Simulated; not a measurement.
Method: DFT PBE, scalar-relativistic, plane waves, PAW. Settings: cutoff 420 eV, Γ-centred meshes spaced at most about 0.3 Å⁻¹, and about 0.25 Å⁻¹ or finer for metals (2π included), Gaussian smearing. Spin is collinear in cells that carry moments; the others ran without spin or lost their moments.

All energies are static (0 K, no zero-point motion).

Two forms of Co2BrCl3 were relaxed alike.

A. (no moments)

```xyz
6
Lattice="3.5222 2.0336 6.0085 -3.5222 2.0336 6.0085 0.0000 -4.0671 6.0085" Properties=species:S:1:pos:R:3 pbc="T T T"
Co    0.0000    0.0000    2.3163
Co    0.0000    0.0000   15.7091
Br    0.0000    0.0000    0.0000
Cl    0.0000   -2.0336    3.0042
Cl    1.7611    1.0168    3.0042
Cl   -1.7611    1.0168    3.0042
```

B. (parallel moments up to 2.3 μB)

```xyz
6
Lattice="4.6134 0.0000 0.0000 0.0000 4.6134 0.0000 0.0000 0.0000 8.6684" Properties=species:S:1:pos:R:3 pbc="T T T"
Co    2.3067    2.3067    7.7791
Co    0.0000    0.0000    0.8423
Br    0.0000    0.0000    3.0953
Cl    2.3067    0.0000    8.6469
Cl    0.0000    2.3067    8.6469
Cl    2.3067    2.3067    5.6630
```

Question: Which would you expect to be lower, and how large is the difference?

Answer: B is lower, by 77 meV/atom. A has space group R-3m (No. 166), 43.0 Å³/atom and no gap on its mesh; B has space group P4mm (No. 99), 30.7 Å³/atom and no gap. Counting Br or Cl atoms around Co (for each partner element, those within 1.25 times its shortest distance or 1.15 times the sum of covalent radii, where it is the nearest in units of that sum or under 1.3; a plus sign parts groups by distance over the sum of covalent radii), A has Co 4 and B has Co 1+4. Their magnetic states differ too, which can make part of the margin. In A, Co is surrounded by 3 Cl at 2.15 Å and 1 Br at 2.32 Å; Br has 2 Co at 2.32 Å; Cl is surrounded by 2 Co at 2.15 Å. In B, Co on its first site is surrounded by 1 Cl at 2.12 Å and 4 Cl at 2.46 Å; around Br lies 1 Co at 2.25 Å; Cl on a site of symmetry 2mm is surrounded by 4 Co at 2.46 Å; 2 more sites not described. Both come from invented guesses. The lowest form computed is the arrangement of A with opposed moments near 2.2 μB (R-3m), 206 meV/atom below it.

No dispersion correction is applied, so the spacing and binding between layers, chains or molecules are poorly described (P4mm), and this can change margins and order among such cells. In such compounds of Co a zero gap at this level may well be an artefact, since no Hubbard U is applied. Another magnetic order may lie lower. Cells relaxed within their symmetry can be saddle points. Some structure types and database cells were kept out of the candidates from the start, so a known form may be missing.
